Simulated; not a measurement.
# Li2H5Ir: rattling a relaxed structure

The structure comes from a generated guess, relaxed at this level; another structure or a mixture of phases may lie lower.

Computed with an electronic-structure code, DFT PBE, scalar-relativistic, plane waves, PAW. Settings: cutoff 420 eV, Γ-centred mesh 6×10×10 on the computed 8-atom cell, Gaussian smearing of 0.02 eV; no spin polarisation.

The cell below (8 atoms, space group Amm2 (No. 38)) is relaxed within its symmetry.

```
Li H Ir
1.0
     4.81023    0.00000    0.00000
     0.00000    1.54062    4.89974
     0.00000   -1.54062    4.89974
Li H Ir
2 5 1
Direct
  0.50000 0.23548 0.23548
  0.00000 0.45556 0.45556
  0.50000 0.53517 0.53517
  0.75765 0.07269 0.07269
  0.24235 0.07269 0.07269
  0.25544 0.83544 0.83544
  0.74455 0.83544 0.83544
  0.50000 0.95892 0.95892
```

For the test it was strained at random (σ = 1.5 % a component), the atoms were moved at random (σ = 0.15 Å), and all was relaxed again on a coarse 4×4×4 mesh (in the run’s order of axes) with 0.10 eV smearing, with no symmetry imposed.

Spin–orbit coupling, which can matter for Ir, is left out.

Task: What happens?

Result: It returns, within 1 meV/atom of the unmoved cell on that mesh and with the same symmetry when read at 0.1 Å (P1 at 0.01 Å, so small strains and shifts remain). No instability shows in this cell; modes of other wave vectors, which need another repeat, aren't tested.

Wall-clock times with 8 atoms in the input, where recorded: PBE single point, 0.71 s; PBE cell relaxation (2 runs), 7.7 to 9.2 s each. They ran on 4 threads of AMD EPYC 7R43 (Zen 3). Launch command: `dft run input.yaml --threads 4 --pin off --max-ram 8192MiB --backend cpu --events-out ev --progress --plain --runs-dir out`. Each time covers all that its run computed. The hosts were shared, and the program was a development build.
